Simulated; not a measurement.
All numbers below come from an electronic-structure code, DFT PBE, scalar-relativistic, plane waves, PAW. All cells share a 420 eV cutoff and Γ-centred k meshes spaced at most about 0.3 Å⁻¹ (about 0.25 or finer for metals, 2π included). Spin is collinear in cells that carry moments; the others ran without spin or lost their moments.

All energies are static (0 K, no zero-point motion).

Compare these two cells of C3N2, each relaxed at this level.

1. (parallel moments up to 2.0 μB)

Space group Pmmm (No. 47). a = 2.502 Å, b = 6.649 Å, c = 7.609 Å, α = 90.00°, β = 90.00°, γ = 90.00°
| atom | site | symmetry | x | y | z |
| --- | --- | --- | --- | --- | --- |
| C | 1c | mmm | 0.0000 | 0.0000 | 0.5000 |
| C | 1b | mmm | 0.5000 | 0.0000 | 0.0000 |
| C | 1a | mmm | 0.0000 | 0.0000 | 0.0000 |
| N | 1d | mmm | 0.5000 | 0.0000 | 0.5000 |
| N | 1h | mmm | 0.5000 | 0.5000 | 0.5000 |

2. (no moments)

Space group R32:H (No. 155). a = 4.248 Å, b = 4.248 Å, c = 7.426 Å, α = 90.00°, β = 90.00°, γ = 120.00°
```tsv
atom	site	symmetry	x	y	z
C	9e	.2	0.3333	0.3170	0.1667
N	6c	3.	0.3333	0.6667	0.8347
```

Task: Which would you expect to be lower, and how large is the difference?

Result: Cell 2 is lower, by 85 meV/atom. Cell 1 has space group Pmmm (No. 47), 25.3 Å³/atom and no gap on its mesh; cell 2 has space group R32 (No. 155), 7.7 Å³/atom and no gap. Counting N atoms around C (those within 1.25 times the shortest such distance or 1.15 times the sum of covalent radii; the shortest distance is added where it is long for a bond; a slash parts the counts of unlike sites), cell 1 has C 2/4 from 4.0 Å/2+4 from 3.8 Å and cell 2 has C 2. Cell 1 holds C–C chains (shortest 1.25 Å); in cell 2 the shortest C–C distance is 2.40 Å. Their magnetic states differ too. Even the lower one lies +1.78 eV/atom against the reference forms of the elements (uncorrected), so neither is stable at this level. In cell 1, around C on its first site lie 2 N at 1.25 Å; C on its second site has 2 C at 1.25 Å; N on its first site is surrounded by 2 C at 1.25 Å; 2 more sites not described. In cell 2, C has 2 N at 1.38 Å; around N lie 3 C at 1.38 Å. Both come from invented guesses. The lowest form computed isn't among them: it has space group P-3m1 (No. 164), 5.7 Å³/atom and lies 0.63 eV/atom below the best shown.

Weakly bound directions are ill-defined at this level, which has no dispersion term (Pmmm, R32), and this can change margins and order among such cells. Another magnetic order may lie lower. Cells relaxed within their symmetry can be saddle points. Some types were kept out of the candidates beforehand, so the set may lack a known form.

Cell 2 is favoured most plausibly because all its nitrogen is bonded. Each N binds three C atoms in flat sheets, with bent N–C–N bridges. Cell 1 instead combines an all-carbon chain and an alternating C–N chain with rows of N atoms that have no bonding contact. These stranded atoms keep partly filled 2p shells and are probably the main source of the moments. The short, multiple bonds within the chains recover much of that cost, which would explain why such different structures lie only 85 meV/atom apart.

Cell 2 is still poorly bonded: its two-coordinate carbon resembles a diaminocarbene, stabilised only in part by π donation from nitrogen. Neither cell has anything to match the strong triple bond of N2 together with the extended carbon network of graphite, hence the large positive energies. The missing gap in cell 1 isn't evidence that carbon chains are metallic, since its mirror planes force equal C–C bonds and forbid the Peierls alternation expected of such a chain.
